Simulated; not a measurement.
Structure: an ordered 6-atom cell of In₃As₂N on the zincblende lattice (I-4m2), at its r2SCAN minimum. It is tetragonal, I-4m2 (No. 119); a = 4.070 Å, c = 17.003 Å in the conventional setting, 23.47 Å³ an atom. N is surrounded by 4 In at 2.28 Å; In is surrounded by 2 N at 2.28 Å and 2 As at 2.60 Å; As is surrounded by 4 In at 2.59–2.60 Å; In is surrounded by 4 As at 2.59 Å.

```
CELL_PARAMETERS angstrom
-2.03512 2.03512 8.50142
2.03512 -2.03512 8.50142
2.03512 2.03512 -8.50142
ATOMIC_POSITIONS crystal
N 0.00000 0.00000 0.00000
In 0.56062 0.06062 0.50000
As 0.65548 0.65548 0.00000
In 0.25000 0.75000 0.50000
As 0.34452 0.34452 0.00000
In 0.93938 0.43938 0.50000
```

The questions ask for values computed with a plane-wave code on this geometry. These are computed values for a non-magnetic cell that may be hypothetical; none is a measurement.

Given (8×8×8 mesh): With PBE the bands overlap by 0.03 eV (counted from 1, band 37 peaks at Γ and band 38 bottoms out at Γ–M (0.20 of the way from Γ)): no gap.

(1) What does PBE+SOC give for the gap (8×8×8 mesh)?

(2) How does the gap change from PBE to r2SCAN (8×8×8)?

(3) What do these levels agree on?

Answers

(1) The PBE+SOC gap is direct at Γ–M (0.25 of the way from Γ): 0.02 eV. (This is within a few times the smearing of 0.02 eV, so the filling near the edges can be smeared.)

(2) r2SCAN gives no gap: the lowest nominally empty band dips 0.03 eV below the top of the last filled one (its bottom at Γ–M (0.20 of the way from Γ), the top at Γ), so the cell is a metal or semimetal at this level.

(3) The levels disagree on the kind of gap: direct with PBE+SOC; no gap with PBE, r2SCAN.

Only the levels marked +SOC include spin-orbit coupling.

Where an edge lies off the special points, it is a point of the mesh or the k point where a search put PBE's edge or least direct gap, reused for the other functionals, whose own edges may lie a little apart; PBE's own value is read along its path and can be a few hundredths of an eV high.

Small gaps with spin-orbit coupling can be splittings of inverted bands, not the fundamental gap; semilocal functionals often invert bands that the real crystal keeps in order.

Run times: 5 timed runs behind this (inputs of 6 atoms) took 17 s to 1.7 min of wall time each (median 76 s), on 4 threads of Arm Neoverse V2. Among them: PBE band structure, 17 s; r2SCAN single point, 24 s; r2SCAN relaxation, 77 s; PBE relaxation, 1.7 min. Launch command: `dft run input.yaml --threads 4 --pin off --max-ram 6451MiB --backend cpu --events-out ev --progress --plain --runs-dir out`. This isn't a like-for-like benchmark. The hosts were shared, and the program was a development build.
